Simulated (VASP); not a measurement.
Runs of VASP 6.6.1 on Cu5C2. The cell holds a slab with vacuum, 7 atoms: a = 2.556 Å, b = 2.556 Å, c = 24.248 Å, α = 90.00°, β = 90.00°, γ = 120.00°. The cell was built by a generator and needn't be a form met in nature.

| level | gap on the mesh (eV) | largest force (eV/Å) |
| --- | --- | --- |
| optB86b-vdW | none | (b) |
| rev-vdW-DF2 | none | 0.21 |
| vdW-DF2 | none | 0.48 |
| optB88-vdW | none | 0.17 |
| vdW-DF | none | (a) |

Alike in all rows: task single point; potentials or basis VASP PAW PBE potentials, release 64 (Cu, C); no spin polarisation; cell as given; k mesh 12 × 12 × 1; cutoff (eV) 520; smearing fermi-dirac 0.05 eV.

**Question.** Estimate the missing entries.

**Answer.** (a) 0.30; (b) 0.22.

Caveats: the PAW data sets were made with another functional, which shifts forces and pressure a little.

A k mesh can miss the band edges.

A gap of «none» marks a metal or a gap under the smearing width.

Not every run made on this cell is shown here.

Run times: 5 timed runs behind this (inputs of 7 atoms) took 4.4 to 5.1 min of wall time each (median 4.6 min), on one MPI rank of Intel Xeon 6975P-C (Granite Rapids). The hosts were shared with other jobs.
